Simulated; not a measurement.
LuN, DFT, PBE, all-electron PAW with datasets made for the crystal, scalar-relativistic, run on 1 thread of Intel(R) Xeon(R) Platinum 8488C (Sapphire Rapids) on a shared host.

The structure comes from a relaxation in the same program, started in the rocksalt type, and has space group Fm-3m. Whether it is a known phase or the ground state wasn't checked.

Command: `dft run input.yaml --threads 1 --pin off --max-ram 2048MiB --backend cpu --events-out ev --progress --plain --runs-dir out`

```yaml
crystal:
  lattice:
    - [0.0, 2.3807892007, 2.3807892007]
    - [2.3807892007, 0.0, 2.3807892007]
    - [2.3807892007, 2.3807892007, 0.0]
  atoms:
    - { symbol: Lu, position: [0.0, 0.0, 0.0] }
    - { symbol: "N", position: [0.5, 0.5, 0.5] }
kpoints:
  mp_grid: { grid: [12, 12, 12] }
  band_path:
    path:
      - [0.0, 0.0, 0.0]
      - [0.5, 0.0, 0.5]
      - [0.625, 0.25, 0.625]
      - [0.375, 0.375, 0.75]
      - [0.0, 0.0, 0.0]
      - [0.5, 0.5, 0.5]
      - [0.5, 0.25, 0.75]
      - [0.5, 0.0, 0.5]
    npoints: 8
scf:
  occupations: { method: fermi_dirac, width: 0.05 }
hamiltonian:
  xc: pbe
  pseudopotentials: { kind: all_electron, datasets: crystal }
output:
  forces: true
  stress: true
  eigenvalues: true
  efg: { contact_densities: true }
```

Task: How large is the problem that the program sets up?

Result: 72 irreducible k-points, 411 plane waves at Γ, 19 bands.

Task: Estimate the wall time.

Result: 14 s of wall time for 10 SCF iterations. Times on shared machines scatter by tens of per cent.

Task: And the same cell and mesh by LAPW (all electrons), asked for forces, stress, eigenvalues, populations, dos and the same band path, on the same hardware?

Result: 22 s.

Task: And the same cell and mesh by PAW with the default files, asked for forces, stress, eigenvalues, efg, populations, bader, dos, write_density, write_potential, elf and the same band path, on the same hardware?

Result: 13 s.
